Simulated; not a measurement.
## La2SiF, before and after

A trial structure of La2SiF was built thus: random cell by space group and Wyckoff sites (Cmmm, No. 65). The dimensions are guesses.

start:

Space group Cmmm (No. 65). a = 5.403 Å, b = 7.012 Å, c = 4.895 Å, α = 90.00°, β = 90.00°, γ = 90.00°
```
atom  site  symmetry       x       y       z
  La    4j       m2m  0.5000  0.2288  0.5000
  Si    2a       mmm  0.0000  0.0000  0.0000
   F    2d       mmm  0.0000  0.0000  0.5000
```

Level of theory: DFT PBE, scalar-relativistic, plane waves, PAW. Cutoff 420 eV, Gaussian smearing, Γ-centred meshes. Cell and atoms relax first on a coarse mesh and then on a finer one. In between, the cell is made exact in the group found at 0.06 Å. In metals the finer mesh still leaves noise of several meV/atom or more. The steps can't lower the symmetry of their start. No spin polarisation.

end:

Space group Cmmm (No. 65). a = 6.305 Å, b = 8.730 Å, c = 4.021 Å, α = 90.00°, β = 90.00°, γ = 90.00°
| atom | site | symmetry | x | y | z |
| --- | --- | --- | --- | --- | --- |
| La | 4j | m2m | 0.5000 | 0.2075 | 0.5000 |
| Si | 2a | mmm | 0.0000 | 0.0000 | 0.0000 |
| F | 2d | mmm | 0.0000 | 0.0000 | 0.5000 |

The symmetry stays Cmmm (No. 65). The volume per atom grows by 19.3 %, from 23.2 to 27.7 Å³. The shortest distance goes from 1.90 Å (La–F) to 2.01 Å (Si–F). The energy falls by about 1.2 eV/atom (the start's value is from the coarse mesh).

```yaml
Volume_per_atom: 27.67 Å³
Density: 4.88 g/cm³
Formation_energy: −0.43 eV/atom
Gap_on_the_10×10×12_mesh_of_the_4-atom_cell: 0 eV (a metal)
```

Formation energies are uncorrected and refer to the elements' standard structures at the same level (F₂ as a molecule).

The last run used Gaussian smearing of 0.10 eV. An odd number of electrons in the primitive cell allows no gap without spin; a larger cell or a magnetic state could open one. The cell is a metal run without spin; a magnetic state may lie lower. A structure relaxed within its symmetry needn't be a true minimum. In all, the 3 runs took 3.3 min on 1 thread of Intel(R) Xeon(R) 6975P-C (Granite Rapids), on a shared host. Another cell of La2SiF relaxed alike, in P4/mmm, lies 1.23 eV/atom lower, so this cell isn't the stable form at this level.
